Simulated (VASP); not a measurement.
# W: surface energy

W, slab, 11 atoms in the cell. RPBE; PAW potentials W_sv (PBE set).

Crystal: W, Im-3m; Vacuum (Å): 12; k-point spacing in the plane (1/Å): 0.25; Face: (1 1 1); Atomic planes: 11; Free planes on each face: all; Starting cell: bulk cell relaxed first with the same functional.

## Input

INCAR.step1:
```
PREC     = Accurate       # precision mode
ENCUT    = 290            # plane-wave cutoff, eV
EDIFF    = 1E-7           # SCF threshold, eV
ISMEAR   = 1              # smearing method
SIGMA    = 0.1            # smearing width, eV
LREAL    = False          # projectors in reciprocal space
LASPH    = True           # aspherical terms in the spheres
ALGO     = Normal         # electronic algorithm
NELM     = 120            # most SCF steps
LWAVE    = False          # write WAVECAR
LCHARG   = False          # write CHGCAR
GGA      = RP             # functional
KPAR     = 8             
```

INCAR.step3, as INCAR.step1 but for:
```
+ LVHAR = True
+ LVACPOTAV = True
+ LDIPOL = True
+ IDIPOL = 3
+ DIPOL = 0.5 0.5 0.5
+ IBRION = 2
+ NSW = 80
+ EDIFFG = -0.005
+ ISIF = 2
```

KPOINTS.step1:
```
Automatic mesh
0
Gamma
  7 7 57
  0 0 0
```

KPOINTS.step2:
```
Automatic mesh
0
Gamma
  7 7 1
  0 0 0
```

POSCAR.step1:
```
W
1.0
    4.5208118093      0.0000000000      0.0000000000
   -2.2604059047      3.9151378726      0.0000000000
    2.2604059047      1.3050459575      0.9228068463
W
1
Direct
    0.0000000000      0.0000000000      0.0000000000
```

POSCAR.step2:
```
W
1.0
    4.5208118093      0.0000000000      0.0000000000
   -2.2604059047      3.9151378726      0.0000000000
    0.0000000000      0.0000000000     21.2280684648
W
11
Direct
    0.3333333333      0.1666666667      0.2826446509
    0.0000000000      0.5000000000      0.3261157207
    0.6666666667      0.8333333333      0.3695867905
    0.3333333334      0.1666666666      0.4130578604
    0.0000000000      0.5000000000      0.4565289302
    0.6666666667      0.8333333333      0.5000000000
    0.3333333334      0.1666666666      0.5434710698
    0.0000000001      0.4999999999      0.5869421396
    0.6666666668      0.8333333333      0.6304132095
    0.3333333334      0.1666666666      0.6738842793
    0.0000000001      0.4999999999      0.7173553491
```

Commands (each step's output is kept before the next begins):
```
cat potpaw_PBE.64/W_sv/POTCAR > POTCAR
cp INCAR.step1 INCAR
cp KPOINTS.step1 KPOINTS
cp POSCAR.step1 POSCAR
mpirun -np 8 vasp_std > vasp.out
rm WAVECAR CHG
cp KPOINTS.step2 KPOINTS
cp POSCAR.step2 POSCAR
mpirun -np 8 vasp_std > vasp.out
rm WAVECAR CHG
cp INCAR.step3 INCAR
mpirun -np 8 vasp_std > vasp.out
```

## Result

- Surface energy (J/m²): 3.36
- Surface energy, atoms not relaxed (J/m²): 3.80
- Work function, upper and lower face (eV): 4.10, 4.10

Work function: 4.10 eV on both faces.

Spacings from the top against the bulk: -21.2 %, -25.1 %, +18.0 %.

VASP 6.6.1 took 1081 s on 8 cores (Intel Xeon Platinum 8259CL @ 2.50GHz (Skylake/Cascade Lake)), a shared host.
